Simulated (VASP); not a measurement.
# Zr, core levels, initial state: which settings are enough?

Zr, slab, 5 atoms in the cell. PBE, core levels, initial state; PAW potentials Zr_sv (PBE set). VASP 6.6.1.

Wanted: core level below the reference within 0.02 eV.

POSCAR:
```
Zr
1.0
    3.2319982225      0.0000000000      0.0000000000
   -1.6159991113      2.7989925656      0.0000000000
    0.0000000000      0.0000000000     25.2940000000
Zr
5
Direct
    0.3333333333      0.6666666666      0.2965130070
    0.6666666667      0.3333333334      0.3982565035
    0.3333333333      0.6666666666      0.5000000000
    0.6666666667      0.3333333334      0.6017434965
    0.3333333333      0.6666666666      0.7034869930
```

The series start from ENCUT (eV): 350; k mesh: 19 × 19 × 1; EDIFF (eV): 1e-7; PREC: Accurate; ALGO: Normal. Each series keeps the choices made before it, and each single choice may use up half of a tolerance.

## ENCUT (eV)

| ENCUT (eV) | Core level below the reference, largest deviation (eV) | SCF iterations |
|---|---|---|
| 250 | 0.044 | 29 |
| 300 | 0.052 | 28 |
| 350 | 0.026 | 27 |
| 400 | 0.007 | 28 |
| 500 | 0.003 | 29 |
| 600 (reference) | 0.000 | 28 |

Chosen: 400, the loosest value from which every tighter one stays within half of the tolerance.

## k mesh

| k mesh | Core level below the reference, largest deviation (eV) | SCF iterations |
|---|---|---|
| 9 × 9 × 1 | 0.021 | 29 |
| 11 × 11 × 1 | 0.014 | 28 |
| 14 × 14 × 1 | 0.003 | 28 |
| 17 × 17 × 1 | 0.008 | 28 |
| 19 × 19 × 1 | 0.002 | 28 |
| 23 × 23 × 1 | 0.004 | 28 |
| 27 × 27 × 1 (reference) | 0.000 | 28 |

Chosen: 14 × 14 × 1.

## EDIFF (eV)

| EDIFF (eV) | Core level below the reference, largest deviation (eV) | SCF iterations |
|---|---|---|
| 0.0001 | 0.019 | 17 |
| 1e-5 | 0.002 | 20 |
| 1e-6 | 0.000 | 27 |
| 1e-7 | 0.000 | 28 |
| 1e-8 (reference) | 0.000 | 29 |

Chosen: 1e-5.

## PREC

| PREC | Core level below the reference, largest deviation (eV) | SCF iterations |
|---|---|---|
| Accurate | 0.000 | 20 |
| Normal | 0.002 | 25 |

Chosen: Normal; it ran faster than the first row here, though the host's load varied.

## ALGO

| ALGO | Core level below the reference, largest deviation (eV) | SCF iterations | Time (s) |
|---|---|---|---|
| Normal | 0.000 | 25 | 35 |
| Fast | 0.001 | 40 | 50 |
| All | 0.002 | 79 | 100 |

Chosen: Normal; no other choice that stays within half of the tolerance saves 30 % of the time.

## All choices together

| Input | Core level below the reference, largest deviation (eV) |
|---|---|
| defaults, on a 17 × 17 × 1 mesh (naive) | 0.046 |
| chosen settings | 0.010 |
| reference settings throughout | 0.000 |

The tolerance is met.

Values of the reference run: Core level below the reference: 169.2, 168.8, 168.8, 168.8, 169.2 eV below the Fermi level.

## The input

INCAR:
```
GGA = PE
PREC = Normal
ENCUT = 400
EDIFF = 1E-5
LREAL = False
LASPH = True
ALGO = Normal
NELM = 120
LWAVE = False
LCHARG = False
ISMEAR = 0
SIGMA = 0.02
ICORELEVEL = 1
KPAR = 4
```

KPOINTS:
```
Automatic mesh
0
Gamma
  14 14 1
  0 0 0
```

Commands:
```
cat potpaw_PBE.64/Zr_sv/POTCAR > POTCAR
mpirun -np 4 vasp_std > vasp.out
```

Limits: Levels are depths of Zr 3d below the Fermi level.

The chosen input took VASP 6.6.1 35 s on 4 cores (Intel Xeon Platinum 8259CL @ 2.50GHz (Skylake/Cascade Lake)), a shared host.

## An input that fails: cutoff far too low

It runs to its end, but against the unchanged starting input it is off by 8.847 eV in the core level below the reference.

Changes against the starting input:
```
- ENCUT = 350
+ ENCUT = 120
```
